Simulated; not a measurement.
Theory: DFT PBE, scalar-relativistic, plane waves, PAW. Settings: cutoff 420 eV, Γ-centred meshes spaced at most about 0.3 Å⁻¹, and about 0.25 Å⁻¹ or finer for metals (2π included), Gaussian smearing. No spin polarisation.

Each guess is relaxed in cell and atoms at zero pressure, on a coarse mesh first where it starts far from rest and then on a converged one. The steps can't lower the symmetry of the start, but it can rise. Energies are static (0 K, no zero-point motion).

Two unrelaxed guesses for Ga3O2:

A.

```yaml
crystal:
  lattice:
    - [3.86569, 0.00000, 0.00000]
    - [0.00000, 3.86569, 0.00000]
    - [0.00000, 0.00000, 6.00356]
  atoms:
    - { symbol: Ga, position: [0.00000, 0.00000, 0.64745] }
    - { symbol: Ga, position: [0.00000, 0.00000, 0.35255] }
    - { symbol: Ga, position: [0.50000, 0.50000, 0.50000] }
    - { symbol: O, position: [0.00000, 0.00000, 0.12509] }
    - { symbol: O, position: [0.00000, 0.00000, 0.87491] }
```

B.

```yaml
crystal:
  lattice:
    - [3.61768, 0.00000, 0.00000]
    - [0.00000, 3.61768, 0.00000]
    - [0.00000, 0.00000, 6.63302]
  atoms:
    - { symbol: Ga, position: [0.50000, 0.50000, 0.50000] }
    - { symbol: Ga, position: [0.00000, 0.00000, 0.24364] }
    - { symbol: Ga, position: [0.00000, 0.00000, 0.75636] }
    - { symbol: O, position: [0.00000, 0.50000, 0.50000] }
    - { symbol: O, position: [0.50000, 0.00000, 0.50000] }
```

**Question.** Which guess leads to the lower structure, and by how much?

**Answer.** B ends lower, by 0.63 eV/atom. A: P4/mmm at 17.9 Å³/atom → P4/mmm at 20.5 Å³/atom; B: P4/mmm at 17.4 Å³/atom → P4/mmm at 20.8 Å³/atom. Counting O atoms around Ga (those within 1.25 times the shortest such distance or 1.15 times the sum of covalent radii; the shortest distance is added where it is long for a bond; a slash parts the counts of unlike sites), the end of A has Ga 1/8 from 4.2 Å and the end of B has Ga 4/4 from 2.6 Å. The end of A holds O–O pairs (shortest 1.37 Å, as in superoxide); in the end of B the shortest O–O distance is 2.82 Å. End of A. Conventional cell: a = 3.571 Å, c = 8.050 Å. Ga on a site of symmetry 4mm is surrounded by 1 O at 1.82 Å and 5 Ga at 2.95–3.04 Å; Ga on a site of symmetry 4/mmm is surrounded by 8 Ga at 2.95 Å; O has 1 O at 1.37 Å and 1 Ga at 1.82 Å. End of B. Conventional cell: a = 3.985 Å, c = 6.551 Å. Ga on a site of symmetry 4/mmm is surrounded by 4 O at 1.99 Å; Ga on a site of symmetry 4mm has 4 O at 2.57 Å; around O lie 2 Ga at 1.99 Å and 4 Ga at 2.57 Å.

Ends held by symmetry can be saddle points. Neither end is the lowest form computed: that has space group P-3m1 (No. 164) and lies 0.47 eV/atom below the better end. No dispersion correction is applied, so the spacing and binding between layers, chains or molecules are poorly described (P4/mmm at 20.8 Å³/atom), and this can change margins and order among such cells. In P4/mmm at 20.8 Å³/atom, P4/mmm at 20.5 Å³/atom an odd number of electrons in the primitive cell allows no gap without spin; a larger cell or a magnetic state could open one. Some structure types and database cells were kept out of the candidates from the start, so a known form may be missing.
